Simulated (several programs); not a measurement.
# What each method gives for GaP (wurtzite)

Wurtzite GaP, relaxed with r2SCAN in the unnamed code, was computed with several methods. It is hexagonal, P6_3mc (No. 186); conventional cell a = 3.842 Å, c = 6.337 Å, 20.25 Å³ an atom. Ga has 4 P at 2.36–2.37 Å; P has 4 Ga at 2.36–2.37 Å. The structure was generated, not taken from experiment, and needn't be the ground state; spin polarisation is off.

```
CELL_PARAMETERS angstrom
3.84211 0.00000 0.00000
-1.92106 3.32737 0.00000
0.00000 0.00000 6.33699
ATOMIC_POSITIONS crystal
Ga 0.33333 0.66667 0.00059
Ga 0.66667 0.33333 0.50059
P 0.33333 0.66667 0.37441
P 0.66667 0.33333 0.87441
```

Gaps and times are for a single point on this cell; volume and bulk modulus come from each method's own relaxation or energy curve at fixed shape, which is too stiff where a cell has free coordinates or axes. Times are rough, from shared hosts (Intel Xeon 6975P-C). A double dagger marks a value from a curve with shape and coordinates held. PM6 (MOPAC), PM7 (MOPAC), GFN1-xTB (tblite), GFN2-xTB (tblite) treat a cluster of cells at its zone centre, which samples few k points: where these miss a band edge, the gap comes out too large for that reason alone. Gaps from k meshes are read at a limited set of points (mesh, symmetry points, PBE's band edges), so each method's own least gap may be somewhat smaller. xTB and the PM methods were fitted mostly to molecules, and can miss a solid's gap by electronvolts. Minimal bases can be far off for gaps. Times of the plane-wave ladder aren't listed, since it ran on unlike processors and cards. GLLB-SC's gap includes the derivative discontinuity. G0W0 is at finite bands, cutoff and mesh. d marks a direct gap, i an indirect one (no mark: not told apart), a dash a value that wasn't computed or didn't pass its checks.

```csv
method,kind,gap (eV),own volume (Å³/atom),bulk modulus (GPa),atoms computed,processor time
PBEsol,semilocal,–,20.10,–,4,–
light PBE (260 eV and a coarse mesh),light plane-wave,1.38 d,–,–,4,1.1 s
GFN1-xTB (DFTB+),tight binding,0.94 d,–,–,4,–
PBE,semilocal,1.37 d,20.86,77‡,4,–
PM7 (MOPAC),semi-empirical,5.97,–,–,cluster,–
PM6 (MOPAC),semi-empirical,6.32,–,–,cluster,–
GFN1-xTB (tblite),tight binding,0.85,–,–,cluster,–
GFN2-xTB (tblite),tight binding,3.07,–,–,cluster,–
PBE/SZV (CP2K),small basis,2.16 d,21.88‡,78‡,4,–
r2SCAN,semilocal,1.74 d,20.25,88‡,4,–
LDA,semilocal,1.20 d,–,–,4,–
GLLB-SC (GPAW),model potential,2.25,–,–,4,–
PBE/single zeta (GPAW),small basis,1.84 d,–,–,4,–
PBE/DZVP (CP2K),small basis,1.36 d,21.01‡,76‡,4,–
PBE+SOC,semilocal,1.34 d,–,–,4,–
PBE0,hybrid,2.83 d,–,–,4,–
HSE06,hybrid,2.18 d,–,–,4,–
G0W0@r2SCAN (140 eV screening cutoff),many-body,2.28,–,–,4,–
G0W0@LDA (140 eV screening cutoff),many-body,2.03,–,–,4,–
G0W0@HSE06 (140 eV screening cutoff),many-body,2.43,–,–,4,–
G0W0@PBE (210 eV screening cutoff),many-body,2.05,–,–,4,–
```

Against HSE06 (2.18 eV) and with closed or daggered gaps left aside, the nearest gap at the points sampled is that of PBE/SZV (CP2K) (-0.02 eV) and the farthest that of PM6 (MOPAC) (+4.14 eV). HSE06 is only a yardstick of convenience, and nearness to it can be luck.

Volumes against r2SCAN's: PBEsol -0.8 %, PBE +3.0 %.

Only the rows marked +SOC include spin-orbit coupling.
